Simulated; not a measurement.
## What DFT gives for NaCaSc

```yaml
crystal:
  lattice:
    - [-0.02444, 4.33399, 0.06224]
    - [4.26935, -0.02444, -0.00744]
    - [2.13612, 2.04044, -8.24192]
  atoms:
    - { symbol: Sc, position: [0.48707, 0.00451, 0.00264] }
    - { symbol: Sc, position: [0.99081, 0.44828, 0.01189] }
    - { symbol: Ca, position: [0.30637, 0.34716, 0.36063] }
    - { symbol: Ca, position: [0.66860, 0.63471, 0.65516] }
    - { symbol: Na, position: [0.12080, 0.15727, 0.74075] }
    - { symbol: Na, position: [0.89380, 0.87654, 0.26035] }
```

Method: r2SCAN, no spin polarisation; PAW, plane waves to 500 eV, 4×4×2 (shifted by 0.5, 0.5, 0 steps) mesh, gaussian occupations (width 0.0258 eV), atoms fixed.

Problem. How is the charge shared?

Solution. Bader charges in e: Na +0.52, Ca +0.60 to +0.82, Sc -1.50 to -0.95. In the mean Ca gives up most and Sc takes most.

Problem. What does the stress say?

Solution. The pressure is 9.7 GPa (compression positive), so with the atoms held at these fractions the cell would first expand; the forces are large, so a full relaxation may end otherwise. The principal stresses 8.1, 10.0, 11.0 GPa differ, so its shape would change too.

Problem. What do density and ELF say about some of the short contacts?

Solution. Sc–Na at 2.80 Å: least valence density 0.11 e/Å³ and ELF 0.12 there. Sc–Sc at 2.88 Å: least valence density 0.12 e/Å³ and ELF 0.05 there. Ca–Na at 2.92 Å: least valence density 0.07 e/Å³ and ELF 0.07 there. These are pseudo-fields; inside the PAW spheres they differ from the all-electron ones.

Problem. Where is the largest force?

Solution. The largest is on Sc2: 1.50 eV/Å, components (1.46, -0.21, 0.27). It makes 143° with the line to a nearest neighbour, Na6 at 2.80 Å, pointing away from it.

Problem. Metal or insulator?

Solution. It is a metal, with about 8.4 states/eV a cell as the mean within 0.25 eV of the Fermi level.

Origin: a known structure type with other elements, at an estimated volume, so it need not be a known compound. Caveats: many states at the Fermi level without spin polarisation, so a magnetic state may lie lower; the k mesh is coarse if the cell is a metal.

Timing: the run behind this (6 atoms in its input) took 2.2 min of wall time on one thread (processor not recorded). The program was a development build.
